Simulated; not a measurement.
Elements on the sites of an ideal zinc blende lattice, at a guessed lattice constant:

```
N Al Tl
1.0
    -4.71118    4.71118    0.00000
    -4.71118    0.00000    4.71118
     0.00000    4.71118    4.71118
N Al Tl
8 4 4
Direct
  0.87500 0.87500 0.37500
  0.37500 0.87500 0.37500
  0.87500 0.37500 0.37500
  0.87500 0.87500 0.87500
  0.37500 0.37500 0.37500
  0.37500 0.87500 0.87500
  0.87500 0.37500 0.87500
  0.37500 0.37500 0.87500
  0.50000 0.00000 0.00000
  0.00000 0.50000 0.00000
  0.50000 0.00000 0.50000
  0.00000 0.50000 0.50000
  0.00000 0.00000 0.00000
  0.00000 0.00000 0.50000
  0.50000 0.50000 0.00000
  0.50000 0.50000 0.50000
```

Cell and atoms were relaxed without symmetry on coarser meshes and computed once more. Computed with DFT PBE, scalar-relativistic, plane waves, PAW.

Cutoff 420 eV; k points 6×6×6 on the computed 16-atom cell (Γ-centred); Gaussian smearing, width 0.10 eV; no spin polarisation.

The relaxation ran on 3×3×3 k points with a smearing of 0.1 eV, from sites shaken by 0.02 Å.

Problem. What does the relaxation give?

Solution. A volume of 13.93 Å³/atom and no gap on the mesh. It lies 0.10 eV/atom below the elements' standard states (static lattices, no corrections for gases). The atoms leave their sites by 0.19 Å (root mean square) and 0.27 Å at most, and the cell stretches by up to 1.9 % at fixed volume.

```yaml
crystal:
  lattice:
    - [-4.90231, 4.76778, -0.00004]
    - [-4.90226, 0.00000, 4.76774]
    - [0.00003, 4.76776, 4.76777]
  atoms:
    - { symbol: N, position: [0.84617, 0.84744, 0.40343] }
    - { symbol: N, position: [0.40196, 0.90321, 0.34764] }
    - { symbol: N, position: [0.90195, 0.40322, 0.34764] }
    - { symbol: N, position: [0.84616, 0.84744, 0.90342] }
    - { symbol: N, position: [0.34616, 0.34744, 0.40342] }
    - { symbol: N, position: [0.40196, 0.90321, 0.84764] }
    - { symbol: N, position: [0.90197, 0.40321, 0.84764] }
    - { symbol: N, position: [0.34616, 0.34744, 0.90343] }
    - { symbol: Al, position: [0.49907, 0.00033, 0.00053] }
    - { symbol: Al, position: [0.99906, 0.50032, 0.00053] }
    - { symbol: Al, position: [0.49907, 0.00032, 0.50054] }
    - { symbol: Al, position: [0.99907, 0.50033, 0.50053] }
    - { symbol: Tl, position: [0.99911, 0.00028, 0.00050] }
    - { symbol: Tl, position: [0.99909, 0.00030, 0.50052] }
    - { symbol: Tl, position: [0.49912, 0.50027, 0.00053] }
    - { symbol: Tl, position: [0.49909, 0.50029, 0.50054] }
```

Spin-orbit coupling is left out, which matters for the bands of heavy elements.

Cost: 2 runs of about 7.4 core-minutes in all (earlier runs that led there not counted), on Arm Neoverse V1 (shared hosts).